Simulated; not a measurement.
**Bi₄Se₃ at a changed volume: Coordination and 209Bi quadrupole coupling**

Cell: a COD entry, relaxed with PBE at fixed cell and then changed (volume scaled by 0.96, ions relaxed).

Space group R-3m:H (No. 166); a = 4.2123, c = 39.4594 Å, γ = 120.00°.

| site | Wyckoff | site symmetry | x | y | z |
| --- | --- | --- | --- | --- | --- |
| Bi1 | 6c | 3m | 0.0000 | 0.0000 | 0.1441 |
| Bi3 | 6c | 3m | 0.0000 | 0.0000 | 0.2867 |
| Se5 | 6c | 3m | 0.0000 | 0.0000 | 0.4192 |
| Se7 | 3a | -3m | 0.0000 | 0.0000 | 0.0000 |

One atom of each set is listed; the run and its k-mesh use a cell of 7 atoms with edges of 13.38, 13.38, 13.38 Å.

Computed with an electronic-structure code: DFT, PBE, plane waves and PAW, scalar-relativistic, 420 eV cutoff, Γ-centred 13×13×13 k-points, Fermi–Dirac smearing 0.05 eV.

Q(209Bi) = -516.0 mb.

Q: Order the Bi environments from the weakest to the strongest quadrupole coupling.
A. Bi1: 3 Bi at 3.02 Å, 3 Se at 3.35 Å
B. Bi3: 6 Se at 2.88–3.05 Å

A: B (48.7 MHz, η = 0.00), A (108 MHz, η = 0.00).

An axis of threefold or higher order runs through Bi3 and Bi1, so V_zz lies along it and η is zero.

The run finds no gap above 0.1 eV (a metal, or nearly one), so the gradients can move by 10 % or more with the k-mesh. Spin–orbit coupling is left out, which by the program's warning shifts gradients at and beside heavy atoms such as Bi by some per cent, and by up to a factor of two. Newer work puts Q(²⁰⁹Bi) near −420 mb, which would lower these couplings by about a fifth.

The run behind this (7 atoms in its input) took 5 min on one thread of Intel Xeon 6975P-C (Granite Rapids), with a peak memory of 2.4 GiB. Command: `dft run input.yaml --threads 1 --pin off --max-ram 3072MiB --backend cpu --events-out ev --progress --plain --runs-dir out`. The host was shared, and the program was a development build.
